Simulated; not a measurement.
**What moves the pressure of CdO?**

```
CELL_PARAMETERS angstrom
2.93253 0.00000 0.00000
0.00000 2.93253 0.00000
0.00000 0.00000 2.93253
ATOMIC_POSITIONS crystal
Cd 0.00000 0.00000 0.00000
O 0.50000 0.50000 0.50000
```

Atoms are numbered in the order listed.

The cell was built from the CsCl type and relaxed in the same program, and has space group Pm-3m; it needn't be a known or the stable phase.

Level of theory: DFT, PBE, all-electron LAPW, scalar-relativistic.

The runs use a Γ-centred 13×13×13 k mesh, Fermi–Dirac smearing of 0.03 eV, basis error target 0.25 meV/atom, no spin polarisation.

In this reference run the pressure is 0.0 GPa (positive in compression). Each change below is made alone, on the same k mesh, with fractional coordinates held unless an atom is moved; x, y and z are the Cartesian axes.

(1) Order the changes by the shift of the pressure, most negative first.
A. functional r2scan
B. equal xy, yz and zx engineering shear strains of -3 %
C. volume scaled by 0.98
D. volume scaled by 1.02
E. functional pbesol
F. functional lda

Answers

(1) F (-12.3 GPa), E (-7.0 GPa), A (-6.2 GPa), D (-2.4 GPa), B (+0.3 GPa), C (+2.7 GPa).

Timing: 7 timed runs behind this (inputs of 2 atoms) took 12 to 46 s of wall time each (median 20 s), on one thread of Arm Neoverse V1 or Arm Neoverse V2. Launch command: `dft run input.yaml --threads 1 --pin off --max-ram 2048MiB --backend cpu --events-out ev --progress --plain --runs-dir out`. The hosts were shared with other jobs. The program was a development build.
